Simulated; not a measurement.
A series in volume scale on MgO

Results calculated with an electronic-structure code, not measured. Periodic Kohn-Sham DFT of a crystal at fixed atoms, scaled to volume_scale times the given cell; pressure positive in compression, energy less spherical unpolarised free atoms, largest_vzz the field gradient of largest size among the nuclei.

The cell before it is scaled or strained (space group F-43m, No. 216):
```
CELL_PARAMETERS angstrom
0.00000 2.30590 2.30590
2.30590 0.00000 2.30590
2.30590 2.30590 0.00000
ATOMIC_POSITIONS crystal
Mg 0.00000 0.00000 0.00000
O 0.25000 0.25000 0.25000
```

Settings of every row: method frozen-core PAW; functional PBE; relativity scalar; k mesh 13x13x13; filling fermi-dirac; smearing width 0.08 eV; wave cutoff 420 eV; paw set soft_2.

Atom start moment: 0 on all atoms.

Limits: the cell comes from a prototype or a list of computed structures and needn't be the stable phase.

```csv
row,volume scale,V (Å³/atom),pressure (GPa)
1,0.9405,11.531,?
2,0.98,12.016,2.454
3,1,12.261,0.046
4,1.02,12.506,-2.131
5,1.06,12.997,-5.881
```

Question: what pressure should row 1 give?

Worked fit of pressure. Take u = (V_r/V)^(2/3) − 1 with V_r = 12.383 Å³ an atom, which is twice the finite (Eulerian) strain; such expansions in the strain, on which the Birch-Murnaghan equation of state is built, carry the rest volume and the bulk modulus. The shown rows have u = 0.02026, 0.00662, -0.00657, -0.03175. Least squares give pressure = −1.065 + 165.111 × u + 422.89 × u² GPa; a straight line predicts inner rows, each left out in turn, worse (root mean square 0.18 against 0.0012 GPa). The rows lie off it by 0.000, -0.001, 0.001, 0.000. The pressure vanishes at u = 0.0063, or V = 12.27 Å³ an atom, and there the bulk modulus at fixed shape and fractions is B = −V dP/dV = (2/3)(1 + u) dP/du = 114 GPa. The withheld row has u = 0.04867, so the fit gives −1.065 + 165.111 × (0.04867) + 422.89 × (0.04867)² = 7.973 GPa.

The calculation gave 7.988 GPa. The fit lies 0.015 GPa (0.11 % of the column's range) below it; its largest miss of a shown row is 0.001 GPa. This row lies beyond the range of the fit.

Run times: 5 timed runs behind this (inputs of 2 atoms) needed 2.5 to 11 s of wall time each (median 2.5 s), on one thread of Arm Neoverse V2. Launch command: `dft run input.yaml --threads 1 --pin off --max-ram 2048MiB --backend cpu --events-out ev --progress --plain --runs-dir out`. The hosts were shared, and the program was a development build.
